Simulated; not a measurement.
Theory: DFT PBE, scalar-relativistic, plane waves, PAW. Settings: cutoff 420 eV, Γ-centred meshes spaced at most about 0.3 Å⁻¹, and about 0.25 Å⁻¹ or finer for metals (2π included), Gaussian smearing. No spin polarisation.

Temperature and zero-point effects are left out.

Compare these two cells of Nb₂C₃, each relaxed at this level.

1.

```yaml
crystal:
  lattice:
    - [3.09477, 0.00000, 0.00000]
    - [0.00000, 3.09477, 0.00000]
    - [0.00000, 0.00000, 5.85401]
  atoms:
    - { symbol: Nb, position: [0.50000, 0.00000, 0.26443] }
    - { symbol: Nb, position: [0.00000, 0.50000, 0.73557] }
    - { symbol: C, position: [0.00000, 0.00000, 0.00000] }
    - { symbol: C, position: [0.50000, 0.00000, 0.65923] }
    - { symbol: C, position: [0.00000, 0.50000, 0.34077] }
```

2.

```yaml
crystal:
  lattice:
    - [2.79188, -1.62369, 0.00000]
    - [2.79188, 1.62369, 0.00000]
    - [-1.90896, 0.00000, 5.74301]
  atoms:
    - { symbol: Nb, position: [0.43153, 0.43153, 0.72441] }
    - { symbol: Nb, position: [0.56847, 0.56847, 0.27559] }
    - { symbol: C, position: [0.00000, 0.00000, 0.50000] }
    - { symbol: C, position: [0.50000, 0.00000, 0.00000] }
    - { symbol: C, position: [0.00000, 0.50000, 0.00000] }
```

**Question.** Which is lower in energy, and by how much?

**Answer.** Cell 2 is lower, by 262 meV/atom. Cell 1 has space group P-4m2 (No. 115), 11.2 Å³/atom and no gap on its mesh; cell 2 has space group C2/m (No. 12), 10.4 Å³/atom and no gap. Counting C atoms around Nb (those within 1.25 times the shortest such distance or 1.15 times the sum of covalent radii), cell 1 and cell 2 both have Nb 7. Cell 2 holds C–C chains (shortest 1.62 Å); in cell 1 the shortest C–C distance is 2.52 Å. The denser one is the lower, and pressure would at first widen the difference. Even the lower one lies +0.30 eV/atom against the reference forms of the elements (uncorrected), so neither is stable at this level. Origin: cell 1, invented; cell 2, invented, then shaken at random and relaxed again.

Cells relaxed within their symmetry can be saddle points.

The preference for cell 2 probably comes from carbon-carbon bonding, since both cells give niobium the same number of carbon neighbours. Even in its group oxidation state, niobium has too few valence electrons to turn all the carbon at this composition into isolated, closed-shell carbide ions. Cell 1 nevertheless keeps its carbon atoms apart, whereas cell 2 links some of them and so lowers the demand for electrons. The linking also packs carbon more tightly, in line with the smaller volume.

The chains are straight and evenly spaced, and at 1.62 Å their links are longer than a normal single bond. This suggests a compromise between carbon-carbon bonding and the niobium repeat along the chain, with Nb–C bonding also weakening the links. Cell 2 is therefore the better of two strained arrangements, not a likely compound. Rock-salt niobium carbide forms exothermically from the elements, so the driving force for decomposition into that carbide and graphite should be larger than the comparison with the elements alone indicates.
